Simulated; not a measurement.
Relaxing an invented Ga₂SbN₃ structure

Method: DFT PBE, scalar-relativistic, plane waves, PAW. Cutoff 420 eV, Gaussian smearing, Γ-centred meshes. Cell and atoms relax first on a coarse mesh, the cell is then made exact in the group found at 0.06 to 0.08 Å, and last on a converged mesh; the steps can't lower the symmetry of their start. No spin polarisation.

The guess for Ga₂SbN₃ was proposed by analogy with related compounds (Cc, No. 9). Its size is a guess.

```xyz
12
Lattice="3.0600 -5.3000 0.0000 3.0600 5.3000 0.0000 -2.0429 0.0000 5.7690" Properties=species:S:1:pos:R:3 pbc="T T T"
Ga    2.0386    2.6500    2.8845
Ga    3.0600   -2.6500    0.0000
Ga    2.0386   -4.4170    2.8845
Ga    3.0600    4.4170    0.0000
Sb    3.0600    0.8830    0.0000
Sb    2.0386   -0.8830    2.8845
N     2.0375    2.6500    5.0478
N     3.0589   -2.6500    2.1634
N     2.0375   -0.8830    5.0478
N     3.0589    0.8830    2.1634
N    -0.0011   -0.8830    2.1634
N    -1.0225    0.8830    5.0478
```

The zero of energy is the elements' standard structures at the same level (N₂ as a molecule); no fitted shifts are applied.

Problem. What does it relax into?

Solution. The symmetry stays Cc (No. 9). The volume per atom shrinks by 11.3 %, from 15.6 to 13.8 Å³. The shortest distance goes from 2.16 Å (Ga–N and Sb–N) to 1.92 Å (Ga–N). Conventional cell: a = 5.761 Å, b = 11.010 Å, c = 5.606 Å, β = 111.0°. Ga on its first site is surrounded by 4 N at 1.92–2.00 Å; Ga on its second site is surrounded by 4 N at 1.96–2.05 Å; Sb has 1 N at 2.05 Å and 2 N at 2.21–2.25 Å; N on its first site has 3 Ga at 1.98–1.99 Å and 1 Sb at 2.21 Å; around N on its second site lie 2 Ga at 1.92–1.96 Å and 1 Sb at 2.05 Å; 1 more site not described.

```xyz
12
Lattice="2.8806 -5.5051 0.0000 2.8806 5.5051 0.0000 -2.0114 0.0000 5.2329" Properties=species:S:1:pos:R:3 pbc="T T T"
Ga    1.8689    2.9043    2.6359
Ga    2.8746   -2.9043    0.0195
Ga    1.8463   -4.5726    2.6335
Ga    2.8520    4.5726    0.0171
Sb    0.9155    1.1089    5.1560
Sb    1.9212   -1.1089    2.5395
N     1.9018    3.0141    4.6120
N     2.9075   -3.0141    1.9956
N     1.9848   -1.5125    4.5450
N     2.9905    1.5125    1.9285
N    -0.2507   -0.8584    2.0033
N    -1.2564    0.8584    4.6197
```

Problem. Give its energy and gap.

Solution.

| Property | Result |
| --- | --- |
| Energy over the elements | +0.086 eV/atom |
| Gap on the 6×6×6 mesh of the 12-atom cell | 1.05 eV |

A positive value: parting into the elements would lower its energy.

The last run used Gaussian smearing of 0.02 eV. These runs have no spin–orbit coupling, which can matter for Sb. Kohn–Sham gaps at this level usually fall short of measured ones. The missing spin–orbit coupling can work the other way here. Symmetry constrained the relaxation, so the result can be a saddle point. Another cell of the same search, in Cmc2_1, lies 45 meV/atom lower, so this cell isn't the stable form at this level.

Timing: 3 of the runs behind this (PBE cell relaxation; inputs of 12 atoms) took 1.9 to 7.1 min of wall time each, on one thread of Intel Xeon Platinum 8375C (Ice Lake). Launch command: `dft run input.yaml --threads 1 --pin off --max-ram 2560MiB --backend cpu --events-out ev --progress --plain --runs-dir out`. The hosts were shared, and the program was a development build.
